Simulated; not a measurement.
MgTe built on the rocksalt prototype: a relaxation of cell and atoms (r2SCAN). It starts from the PBE minimum.

Input file:
```yaml
crystal:
  lattice:
    - [0.0, 2.9879090741, 2.9879090741]
    - [2.9879090741, 0.0, 2.9879090741]
    - [2.9879090741, 2.9879090741, 0.0]
  atoms:
    - { symbol: Mg, position: [0.0, 0.0, 0.0] }
    - { symbol: Te, position: [0.5, 0.5, 0.5] }
kpoints:
  mp_grid: { grid: [6, 6, 6] }
hamiltonian:
  xc: r2scan
scf:
  occupations: { method: fermi_dirac, width: 0.02 }
relax:
  f_tol: 0.005
  cell: {}
output:
  write_density: true
  write_potential: true
  elf: true
  volumetric_format: npy
```

Run as `dft run input.yaml --threads 2 --pin off --max-ram 2211MiB --backend cpu --events-out ev --progress --plain --runs-dir out`. Wall time 4.8 s on 2 threads of Arm Neoverse V2, with other jobs on the host; peak host memory 0.45 GiB.

Output, abridged:
```
Pseudopotential: Mg, paw, valence charge 10, recommended cutoff 500 eV (meta_gga)
Pseudopotential: Te, paw, valence charge 16, recommended cutoff 500 eV (meta_gga)
Functional definition: r2SCAN
Crystal: 2 atoms, lattice volume = 53.350 Å³
Basis set: ecut = 500 eV, 1363 PW (Γ)
Bands: 17, of which v1, the nominal top of the filled ones, is band 13 counted from 1 (12 counted from 0)
Symmetry: 48 space group operations
Space group: Fm-3m (ITA 225)
k-points: 16 of 216
preconditioner: auto → none  [insulator: Δε(μ)=0.915 eV  σ=0.020 eV  ℏωp=14.4 eV]
SCF 1 converged in 6 iterations: F = -8923.200618 eV  dr2 = 1.75e-8
relax step 1: F+E_penalty+E_count = -8923.20061777 eV  P = -0.618 GPa  Ω = 53.350 Å³
SCF 2 converged in 4 iterations: F = -8923.201870 eV  dr2 = 1.33e-7
relax step 2: F+E_penalty+E_count = -8923.20187026 eV  P = +0.225 GPa  Ω = 52.444 Å³
SCF 3 converged in 4 iterations: F = -8923.202005 eV  dr2 = 6.23e-9
relax step 3: F+E_penalty+E_count = -8923.20200522 eV  P = -0.005 GPa  Ω = 52.683 Å³
SCF 4 converged in 4 iterations: F = -8923.201935 eV  dr2 = 1.70e-11
relax step 4: F+E_penalty+E_count = -8923.20193482 eV  P = -0.005 GPa  Ω = 52.683 Å³  (SCF on a basis re-selected at this cell)
SCF converged after 4 iterations
Free energy (F): -8923.201935 eV
Fermi energy:    7.963657 eV
--- Stress (GPa, compression-positive) ---
       -0.004847       0.000000       0.000000
        0.000000      -0.004847       0.000000
        0.000000       0.000000      -0.004847
  P = ⅓ Tr σ = -0.0048 GPa (-0.048 kbar)
--- Relaxed structure (3 steps of the walk, 3 accepted, 1 SCFs on fresh bases) ---
  F+E_penalty+E_count = -8923.20193482 eV
  cell:  # Å, volume = 52.6827 Å³
    - [0.000000, 2.975404, 2.975404]
    - [2.975404, 0.000000, 2.975404]
    - [2.975404, 2.975404, 0.000000]
  atoms:
    - { symbol: Mg, position: [0.000000, 0.000000, 0.000000] }
    - { symbol: Te, position: [0.500000, 0.500000, 0.500000] }
```

Planar averages along the third cell vector, from rho_z.tsv and v_z.tsv (valence density with its augmentation; electrostatic potential energy of an electron, of which only differences have a meaning):
```tsv
z (Å)	ρ (e/Å³)	v_es (eV)
0.00	0.900	2.34
0.13	0.831	2.57
0.39	0.448	4.08
0.53	0.283	5.05
0.66	0.192	5.88
0.92	0.171	6.32
1.05	0.194	6.00
1.18	0.232	5.72
1.45	0.400	6.06
1.58	0.542	6.75
1.71	0.706	7.64
1.97	0.970	9.20
2.10	1.010	9.45
2.37	0.859	8.53
2.50	0.706	7.64
2.63	0.542	6.75
2.89	0.296	5.71
3.02	0.232	5.72
3.16	0.194	6.00
3.42	0.164	6.33
3.55	0.192	5.88
3.68	0.283	5.05
3.94	0.655	3.19
4.08	0.831	2.57
```

The walk took 3 steps and changed the volume by -1.3 %. The last SCF, on a fresh basis, lies 0.7 meV an atom below the first. Final cell: space group Fm-3m (No. 225), cubic; conventional cell a = 5.951 Å, 26.34 Å³ an atom. Around Mg lie 6 Te at 2.98 Å; around Te lie 6 Mg at 2.98 Å.

No spin polarisation and no zero-point or thermal motion; the cell was built from a prototype and may be hypothetical.
